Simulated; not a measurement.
**Structure optimisation: ruthenium, fcc**

These are results of an electronic-structure code, DFT, r2SCAN, plane waves (500 eV) with PAW, scalar-relativistic, not measurements. The PAW files were generated under PBE, with cores re-solved for the functional.

k-point mesh 14×14×14, Fermi-Dirac smearing 0.1 eV, no spin polarisation. Cell and atoms relax.

Starting structure:

```yaml
crystal:
  lattice:
    - [0.0, 1.8924348942, 1.8924348942]
    - [1.8924348942, 0.0, 1.8924348942]
    - [1.8924348942, 1.8924348942, 0.0]
  atoms:
    - { symbol: Ru, position: [0.0, 0.0, 0.0] }
hamiltonian:
  xc: r2scan
  pseudopotentials:
    kind: paw
    paw:
      Ru: "pseudopotentials/Ru.paw"
basis:
  ecutwfc: 500
  fft_grid_basis: typed
kpoints:
  mp_grid: { grid: [14, 14, 14], shift: [0, 0, 0] }
magnetization:
  spin_polarized: false
scf:
  occupations: { method: fermi_dirac, width: 0.1 }
relax:
  max_steps: 60
  f_tol: 0.01
  cell: {}
```

Q: What cell does the relaxation end in?

A: Fm-3m with a = 3.786 Å; 13.57 Å³ per atom against 13.55 at the start (0.1 %).

Q: How much energy does the relaxation gain?

A: 0.0 meV per atom.

Timing: the r2SCAN relaxation behind this needed 13 s (wall time) on one thread of Intel Xeon Platinum 8259CL (Skylake/Cascade Lake). The command was `dft run input.yaml --threads 1 --pin off --max-ram 3584MiB --backend cpu --events-out ev --progress --plain --runs-dir out`. The host was shared, and the program was a development build.
